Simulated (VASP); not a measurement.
Wanted: the native input for a VASP 6.6.1 run.

```yaml
Task: single point
Functional: LDA
Potentials_or_basis: VASP PAW PBE potentials, release 64 (Dy, N)
Cutoff: 520 eV
k_mesh: 6 × 6 × 6
Occupations: gaussian, width 0.05 eV
Spin: collinear spin, ferromagnetic start
Starting_moments: "[5.0, 0.0] μB"
Hubbard_terms: Dy f U = 5 eV
Further_INCAR_settings: ALGO = Normal; EDIFF = 1e-07; NBANDS = 24
```

The structure of DyN lies in POSCAR:

```
DyN
1.0
    0.0000000000      2.7009243000      2.7009243000
    2.7009243000      0.0000000000      2.7009243000
    2.7009243000      2.7009243000      0.0000000000
Dy N
1 1
Direct
    0.0000000000      0.0000000000      0.0000000000
    0.2500000000      0.2500000000      0.2500000000
```

The cell comes from a database or a generator and needn't be the stable form of this composition.

One way to write it, as run:

INCAR

```
SYSTEM = DyN
PREC = Accurate
ENCUT = 520
EDIFF = 1E-7
ISMEAR = 0
SIGMA = 0.05
LREAL = .False.
LASPH = .True.
NELM = 100
ALGO = Normal
ISIF = 2
LWAVE = .False.
LCHARG = .False.
ISPIN = 2
MAGMOM = 5 0
LORBIT = 11
LMAXMIX = 6
LDAU = .True.
LDAUTYPE = 2
LDAUL = 3 -1
LDAUU = 5 0
LDAUJ = 0 0
LDAUPRINT = 1
GGA = CA
NBANDS = 24
```

KPOINTS

```
Automatic mesh
0
Gamma
  6 6 6
  0 0 0
```

Potentials or basis: VASP PAW PBE potentials, release 64 (Dy, N).

Run with:

```sh
$ cat potpaw_PBE.64/Dy/POTCAR potpaw_PBE.64/N/POTCAR > POTCAR
$ mpirun -np 1 vasp_std > vasp.out
```

Results of the run:

```yaml
Pressure: -14.1 GPa
Band_gap_on_the_k_mesh: none (metal or under the smearing width)
Net_moment: 5.00 μB per cell
Site_moments: Dy +4.90; N +0.02 μB
Valence_electrons_inside_the_program's_atomic_spheres: Dy 17.66; N 3.61
```

Caveat: the magnetic or orbital state may not be the lowest; the PAW data sets were made with another functional, which shifts forces and pressure a little; spin-orbit coupling is left out, which moves the levels of the heavy elements.

Wall time 2.8 min on 1 thread of AMD EPYC 7R43 64-Core Processor (Zen 3) (shared host), peak memory 0.16 GiB.
